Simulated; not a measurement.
Structure search for ScAl₂N₃

The calculation used an electronic-structure code, DFT PBE, scalar-relativistic, plane waves, PAW. Settings: cutoff 420 eV, Γ-centred meshes spaced at most about 0.3 Å⁻¹, and about 0.25 Å⁻¹ or finer for metals (2π included), Gaussian smearing. Spin is collinear in cells that carry moments; the others ran without spin or lost their moments.

The zero of energy is the elements' standard structures at the same level (N₂ as a molecule); no fitted shifts are applied.

These are static total energies at zero pressure. The comparison covers the computed candidates alone. Weakly bound directions are ill-defined at this level, which has no dispersion term (P6/mmm at 28.2 Å³/atom), and this can change margins and order among such cells. Kohn–Sham gaps at this level usually fall short of measured ones. The zero gap of P6/mmm at 11.9 Å³/atom, P6/mmm at 28.2 Å³/atom may come from the functional, which often closes small gaps. The magnetic state reached may not be the lowest.

Invented guesses were relaxed alike, and ends that match in structure, energy and magnetic state were merged. ΔE counts from the first row. Coordination counts N atoms around Al and Sc (those within 1.25 times the shortest such distance or 1.15 times the sum of covalent radii, 1.27 where that leaves under three; a plus sign parts nearer from farther groups; the shortest distance is added where it exceeds 1.18 times the sum of covalent radii). The ends were matched against large subsets of the Crystallography Open Database and the Materials Project, so a missing match doesn't prove that a structure is unreported.

| # | reached from | type and space group | atoms | Å³/atom | coordination | ΔE (meV/atom) | gap on mesh (eV) | moments | in databases |
| --- | --- | --- | --- | --- | --- | --- | --- | --- | --- |
| 1 | Sc and Al ordered on wurtzite sites | Cmc2_1 (No. 36) | 12 | 11.7 | Sc 4, Al 4 | 0 | 2.99 | none | no match |
| 2 | Sc and Al ordered on wurtzite sites | P31m (No. 157) | 12 | 11.9 | Sc 4, Al 4 | 42 | 3.47 | none | no match |
| 3 | Sc and Al ordered on wurtzite sites | P6_3mc (No. 186) | 12 | 11.9 | Sc 4, Al 4 | 61 | 3.22 | none | no match |
| 4 | Sc and Al ordered on rock salt sites | P-3m1 (No. 164) | 6 | 9.5 | Sc 6, Al 6 | 88 | 1.07 | none | no match |
| 5 | Sc and Al ordered on zinc blende sites | P3m1 (No. 156) | 6 | 11.9 | Sc 4, Al 4 | 96 | 2.94 | none | no match |
| 6 | a cell proposed by chemical analogy | Immm (No. 71) | 6 | 9.6 | Sc 6, Al 6 | 112 | 1.39 | none | no match |
| 7 | a cell proposed by chemical analogy | P3m1 (No. 156) | 6 | 11.5 | Sc 3+3, Al 4 | 122 | 3.26 | none | no match |
| 8 | Sc and Al ordered on rock salt sites | I4/mmm (No. 139) | 6 | 9.6 | Sc 6, Al 6 | 129 | 0.73 | none | no match |
| 9 | Ho2AlFe3 type (R-3m) | R-3m (No. 166) | 6 | 14.5 | Sc 6, Al 3 | 1086 | 0.00 | none | no match |
| 10 | HoSi2Rh3 type (P6/mmm) | P6/mmm (No. 191) | 6 | 10.6 | Sc 12 from 2.9 Å, Al 6 | 1208 | 0.00 | none | no match |
| 11 | random cell | P6/mmm (No. 191) | 6 | 11.9 | Sc 2+6, Al 2 | 1467 | 0.00 | none | no match |
| 12 | random cell | P6/mmm (No. 191) | 6 | 28.2 | Sc 2, Al 2 | 2047 | 0.00 | none | no match |
| 13 | random cell | P6/mmm (No. 191) | 6 | 21.6 | Sc 6, Al 6 from 3.6 Å | 2947 | 0.00 | parallel, 0.2 μB | no match |
| 14 | random cell | P6/mmm (No. 191) | 6 | 16.8 | Sc 12+12 from 4.6 Å, Al 6 from 2.3 Å | 3004 | 0.00 | none | no match |

The lowest: Space group Cmc2_1 (No. 36), orthorhombic, a = 9.876 Å, b = 5.680 Å, c = 5.023 Å. Sc has 4 N at 2.10–2.17 Å, 1 N at 2.86 Å, 8 Al at 3.09–3.25 Å and 2 Sc at 3.22 Å; around Al lie 4 N at 1.90–1.93 Å, 4 Sc at 3.09–3.25 Å, 6 Al at 3.11–3.24 Å and 1 N at 3.12 Å; around N on a site of symmetry 1 lie 3 Al at 1.90 Å and 1 Sc at 2.10 Å; N on a site of symmetry m has 2 Al at 1.93 Å and 2 Sc at 2.12–2.17 Å. Its energy over the elements is −1.437 eV/atom. It lies below the elements, which doesn't yet make it stable against other compounds or structures. An observed structure of this formula, if there is one, may be missing.

```
Sc Al N
1.0
     4.93806   -2.83976    0.00000
     4.93806    2.83976    0.00000
     0.00000    0.00000    5.02297
Sc Al N
2 4 6
Direct
  0.67771 0.32229 0.02138
  0.32229 0.67771 0.52138
  0.00670 0.33572 0.50509
  0.99330 0.66428 0.00509
  0.66428 0.99330 0.50509
  0.33572 0.00670 0.00509
  0.02938 0.33250 0.12664
  0.97062 0.66750 0.62664
  0.69093 0.30907 0.59016
  0.30907 0.69093 0.09016
  0.66750 0.97062 0.12664
  0.33250 0.02938 0.62664
```

The second: Space group P31m (No. 157), trigonal, a = 5.677 Å, c = 5.097 Å. Sc has 4 N at 2.05–2.15 Å, 1 N at 2.94 Å, 9 Al at 3.13–3.28 Å and 3 Sc at 3.28 Å; Al on a site of symmetry m has 4 N at 1.90–1.97 Å, 4 Sc at 3.13–3.24 Å, 8 Al at 3.14–3.31 Å and 1 N at 3.21 Å; Al on a site of symmetry 3m is surrounded by 4 N at 1.87–1.93 Å; around N on a site of symmetry m lie 2 Al at 1.87–1.90 Å and 2 Sc at 2.05 Å; 2 more sites not described. Counting N atoms around Al and Sc, the first and the second both have Sc 4, Al 4. Shaken at random and relaxed again, row 4 came back. Cells without such a test can be saddle points.

```
Sc Al N
1.0
     5.67724    0.00000    0.00000
    -2.83862    4.91663    0.00000
     0.00000    0.00000    5.09737
Sc Al N
2 4 6
Direct
  0.66667 0.33333 0.98655
  0.33333 0.66667 0.98655
  0.00000 0.32605 0.50025
  0.67395 0.67395 0.50025
  0.32605 0.00000 0.50025
  0.00000 0.00000 0.99757
  0.00000 0.30912 0.87166
  0.69088 0.69088 0.87166
  0.30912 0.00000 0.87166
  0.66667 0.33333 0.40918
  0.33333 0.66667 0.40918
  0.00000 0.00000 0.37525
```

Some types were kept out of the candidates beforehand, so the set may lack a known form.
